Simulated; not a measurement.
Compounds of W: energies of formation from the elements

All-electron LAPW under PBE, scalar-relativistic, energies extrapolated to zero smearing, at cells relaxed on PAW files: MgW (Cmmm), a = 3.38 Å, b = 4.27 Å, c = 4.74 Å, α = 90.00°, β = 90.00°, γ = 90.00°; NbW (Cmmm), a = 3.23 Å, b = 4.56 Å, c = 4.60 Å, α = 90.00°, β = 90.00°, γ = 90.00°; CrB₂W (Amm2), a = 3.01 Å, b = 3.08 Å, c = 8.20 Å, α = 90.00°, β = 90.00°, γ = 90.00°; VW (Cmmm), a = 3.10 Å, b = 4.45 Å, c = 4.30 Å, α = 90.00°, β = 90.00°, γ = 90.00°.

The elements are taken as B alpha-B12, Cr AFM bcc, Mg hcp, Nb bcc, V bcc, W bcc, by the same method, without zero-point or thermal terms. The structures needn't be the ground states, and some are hypothetical. Spin–orbit coupling is left out, and cells without a listed moment are non-magnetic or ran without spin. k spacings are 0.16 to 0.3 Å⁻¹, smearing 0.02 to 0.05 eV.

```tsv
compound	ΔE LAPW (eV/atom)	PAW − LAPW (meV/atom)	V (Å³/atom)	volume change by scalar relativity (%)
MgW (Cmmm)	0.456	1.4	17.11	-4.2
NbW (Cmmm)	-0.052	0.4	16.93	?
CrB₂W (Amm2)	?	-1.3	9.49	–
VW (Cmmm)	-0.068	0.3	14.81	-3.7
```

**Question.** Give the missing entry: row "NbW (Cmmm)", column "volume change by scalar relativity (%)".

**Answer.** -3.5.

**Question.** Fill in "ΔE LAPW (eV/atom)" for the row "CrB₂W (Amm2)".

**Answer.** -0.437.

Time and hardware: 15 timed runs behind this (inputs of 2 to 4 atoms) took 2 s to 8.5 min of wall time each (median 89 s), on 2 threads of various AMD EPYC, Arm Neoverse and Intel Xeon processors. Launch command of the longest: `dft run input.yaml --threads 2 --pin off --max-ram 5120MiB --backend cpu --events-out ev --progress --plain --runs-dir out`. The hosts were shared, so the times are rough. The program was a development build.
